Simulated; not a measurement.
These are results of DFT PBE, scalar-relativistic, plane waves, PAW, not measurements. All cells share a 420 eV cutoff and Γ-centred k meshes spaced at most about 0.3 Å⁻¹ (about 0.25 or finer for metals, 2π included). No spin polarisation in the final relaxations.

All energies are static (0 K, no zero-point motion).

Two forms of BeAu were relaxed alike.

A. Space group P-6m2 (No. 187), hexagonal, a = 3.347 Å, c = 2.924 Å. Around Be lie 6 Au at 2.42 Å; around Au lie 6 Be at 2.42 Å and 2 Au at 2.92 Å.

B. Space group Fm-3m (No. 225), cubic, a = 4.855 Å. Be is surrounded by 6 Au at 2.43 Å; Au is surrounded by 6 Be at 2.43 Å.

**Question.** Which is lower in energy, and by how much?

**Answer.** A is lower, by 144 meV/atom. A has the tungsten carbide type, space group P-6m2 (No. 187), 14.2 Å³/atom and no gap on its mesh; B has the rock salt type, space group Fm-3m (No. 225), 14.3 Å³/atom and no gap. Counting all near atoms (those within 1.25 times the shortest distance at each site; a plus sign parts nearer from farther groups), A has Be 6+2, Au 6+2 and B has Be 6, Au 6. Both come from invented guesses. The part of the Crystallography Open Database at hand lists BeAu in space group No. 198, which no cell shown has.

These runs have no spin–orbit coupling, which can matter for Au. Cells relaxed within their symmetry can be saddle points.

Of two of the runs behind this (PBE cell relaxation; inputs of 2 atoms), the shorter needed 16 s of wall time and the longer 78 s, on one thread of Arm Neoverse V2. Launch command: `dft run input.yaml --threads 1 --pin off --max-ram 2560MiB --backend cpu --events-out ev --progress --plain --runs-dir out`. The hosts were shared with other jobs. The program was a development build.
